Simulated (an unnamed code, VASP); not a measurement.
One calculation of HgS, two programs

```
Hg S
1.0
     3.81658    0.00000    0.00000
    -1.90829    3.30526    0.00000
     0.00000    0.00000    3.46834
Hg S
1 1
Direct
  0.00000 0.00000 0.00000
  0.33333 0.66667 0.50000
```

Change from the starting cell: volume scaled by 0.98.

Alike in both runs: task single point; functional PBE; k mesh 8 × 8 × 8; occupations fermi-dirac, width 0.05 eV; no spin polarisation.

|  | VASP | unnamed code |
| --- | --- | --- |
| version | VASP 6.6.1 | unnamed code |
| potentials or method | VASP PAW PBE potentials, release 64 (Hg, S) | unnamed-code PAW |
| plane-wave cutoff (eV) | 520 | 420 |
| valence electrons in the cell | 18 | 26 |

The unnamed code gave:

* gap on the k mesh at the Fermi level (eV): none
* pressure (GPa): 1.3
* largest component of the traceless stress (GPa): 0.01

Task: Estimate VASP's values.

Result: gap on the k mesh at the Fermi level (eV): none; pressure (GPa): 1.6; largest component of the traceless stress (GPa): 0.09.

A gap of «none» marks a metal or a gap that the smearing closes. The two sets of potentials don't hold the same shells in valence.

The runs have no spin-orbit coupling, so splittings on Hg are missing.

Cost of the runs:

|  | VASP | unnamed code |
| --- | --- | --- |
| wall time | not given | 1.8 s |
| run on | 1 core | 1 thread |
| processor | Intel Xeon Platinum 8488C (Sapphire Rapids) | Intel Xeon at 2.3 GHz |
| launch command | `mpirun -np 1 vasp_std > vasp.out` | `dft run input.yaml --threads 1 --pin off --max-ram 3584MiB --backend cpu --events-out ev --progress --plain --runs-dir out` |

Each run was timed once on a shared host, so it is rough. A run may also have computed things that aren't shown. The unnamed code was a development build. These times show the scale of the cost.
